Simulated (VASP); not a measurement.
The system is PbCl2.

```
Pb Cl
1.0
     2.05182    1.18462    6.19614
    -2.05182    1.18462    6.19614
     0.00000   -2.36923    6.19614
Pb Cl
1 2
Direct
  0.00012 0.00012 0.00012
  0.42481 0.42481 0.42481
  0.24174 0.24174 0.24174
```

The cell was built by a generator and needn't be a form met in nature.

Base run:

| Quantity | Value |
| --- | --- |
| Program | VASP 6.6.1 |
| Functional | PBE |
| Potentials or basis | VASP PAW PBE potentials, release 64 (Pb_d, Cl) |
| Cutoff | 520 eV |
| k mesh | 6 × 6 × 6 |
| Occupations | gaussian, width 0.01 eV |
| Spin | no spin polarisation |

Its results: band gap on the k mesh 3.26 eV, indirect (least direct gap 3.50 eV); pressure 1.7 GPa; largest force 0.034 eV/Å.

Task: The run is repeated on the same cell with these changes: functional from PBE to r2SCAN. What comes out?

Result: Band gap on the k mesh 3.56 eV, indirect (least direct gap 3.79 eV); pressure 0.7 GPa; largest force 0.007 eV/Å.

r2SCAN gives the wider gap, since meta-GGAs in the generalised Kohn-Sham scheme recover part of the derivative discontinuity.

Caveats: spin-orbit coupling is left out, which as a rule narrows the gap of such compounds by several tenths of an eV; the PAW data sets were made with another functional, which shifts forces and pressure a little (some runs).

A k mesh can miss the band edges.

Not every run made on this cell is shown here.

Wall-clock times with 3 atoms in the input: PBE single point, 99 s; r2SCAN single point, 5.5 min. They ran on one MPI rank of Intel Xeon Platinum 8488C (Sapphire Rapids). Launch command: `mpirun -np 1 vasp_std > vasp.out`. Each time covers all that its run computed. The hosts were shared with other jobs, which can slow a run.
